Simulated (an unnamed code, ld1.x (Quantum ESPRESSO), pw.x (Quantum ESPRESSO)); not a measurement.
## Hg (Z = 80): does the TM potential hold in the solid?

| Property | Result |
| --- | --- |
| Element | Hg (Z = 80) |
| Generator | ld1.x (Quantum ESPRESSO) 7.5 |
| Type | norm-conserving Troullier–Martins (Kleinman–Bylander form) |
| Functional | PBE |
| Relativity | scalar-relativistic |
| Frozen core | [Xe] 4f14 |
| Valence charge | 12 |
| Reference configuration | 5d10 6s2 6p0 |
| Partial waves | 6s (bound): rc 1.85 bohr; 5d (bound): rc 2.10 bohr; 6p (bound, empty): rc 2.40 bohr |
| Local potential | the p channel |
| Core correction | none |

Atomic tests: cutoffs needed: 45 Ry and 70 Ry (the cutoffs (Ry, on a coarse ladder) from which the occupation-weighted sum of valence levels, in a spherical-Bessel basis at the reference potential, stays within 10 and 1 mRy of its value at 400 Ry); ghost test: no extra level below or beside the all-electron valence levels (s, d, p, f tested) (spherical-Bessel basis up to 400 Ry, 20 bohr box); largest excitation error: -694 meV (all-electron minus pseudo) for 5d8 6s0 6p0, out of 7 test configurations.

Crystal test: sc Hg in pw.x 7.5, no spin, 11³ k-points, Fermi–Dirac smearing 0.01 Ry, cutoffs 85/340 Ry. The reference is all-electron LAPW (unnamed code) with the same functional, mesh and smearing; V0 and B0 come from Birch–Murnaghan fits to the pressures at five volumes. Errors are pseudo minus all-electron; Δ is the rms difference of the E(V) curves that follow from these fits, minima aligned, over ±6 % about the mean V0. Mesh and smearing are coarse, so the numbers serve the comparison and aren't converged zero-temperature values; the lattice is a test structure that the element need not adopt.

All-electron: a0 = 3.098 Å (V0 = 29.74 Å³/atom), B0 = 14.3 GPa.

**Question.** How far does the potential miss the all-electron equation of state?

**Answer.** mean pressure error (GPa): +1.44. The pressure does not cross zero within the volumes sampled, so no fit is given. This is a poor potential for the solid.

```tsv
V (Å³/atom)	P all-electron (GPa)	P pseudo (GPa)
28.131	1.04	2.86
28.872	0.48	2.08
29.612	0.06	1.47
30.352	-0.26	0.99
31.093	-0.51	0.60
```

**Question.** At the middle volume, how do free energy and pressure move when the wave cutoff is lowered (ecutrho kept at four times it)?

**Answer.**

```tsv
cutoff (Ry)	shift of F (meV/atom)	shift of P (GPa)
38	+555.6	-22.69
51	+21.4	-0.09
68	+10.3	-0.21
```

The run at the middle volume (56 k-points, 6 iterations) took about 13 s on one core of a shared host (Neoverse-V2, 96 threads, 742 GiB, load 28).
